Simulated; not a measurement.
An input (plane waves, PAW) for rocksalt-structured LuSb that has something wrong with it:

```yaml
crystal:
  lattice:
    - [0.0, 3.0449949675, 3.0449949675]
    - [3.0449949675, 0.0, 3.0449949675]
    - [3.0449949675, 3.0449949675, 0.0]
  atoms:
    - { symbol: Lu, position: [0.5, 0.5, 0.5] }
    - { symbol: Sb, position: [0.0, 0.0, 0.0] }
basis:
  ecutwfc: 420
  ecutrho_ratio: 4
kpoints:
  mp_grid: { grid: [10, 10, 10] }
hamiltonian:
  xc: pbe
scf:
  occupations: { method: gaussian, width: 0.05 }
  max_iter: 1
output:
  forces: true
  stress: true
```

Launched as:
```sh
dft run input.yaml --threads 2 --pin off --max-ram 2662MiB --backend cpu --events-out ev --progress --plain --runs-dir out
```

What is wrong with it?

Too few SCF iterations. Against the sound input: scf.max_iter: 1.

What the program printed:

SCF trace (energy estimate counted from the last row):
| iteration | ΔE (eV) | density residual (eV) |
| --- | --- | --- |
| 1 | 0.000 | 6.92e-4 |

```
Error: did not converge after 1 iterations: dr2 = 6.92e-4 (threshold 1.00e-7), under the density mixer `msr1`, which `scf.mixing.algorithm: auto` chose by the deck's other keys (type `scf.mixing.algorithm: msr1` to keep it); raise `scf.max_iter`, which need not help a stalled SCF, or adjust the mixing (`scf.mixing`) or, under a smearing, its width (`scf.occupations.width`, in either direction: another width is another result); this SCF holds its density and magnetisation to the symmetry operations that it keeps, and cannot end on a state that breaks one of them: if the state sought breaks one, re-run with `crystal.symmetry.detect: false`, without `crystal.symmetry.time_reversal: true`, on a non-collinear deck whose state breaks time reversal, with `crystal.symmetry.time_reversal: false` beside it (there exact exchange or a DFT+U term alone can polarise the run; a magnetic state wants starting …
```

The run ended without convergence. It ran for 1.2 s on 2 threads of Arm Neoverse N1, on a shared host, peak memory 0.4 GiB. The run before the change (PBE, 420 eV, 10×10×10 mesh) gave:

```tsv
run	P (GPa)	gap on the mesh (eV)	cell moment (μB)	largest force component (eV/Å)
sound	0.0	metal	–	0.000
```

The cell was built from a prototype; rock salt is the usual structure of such lanthanide and actinide compounds.
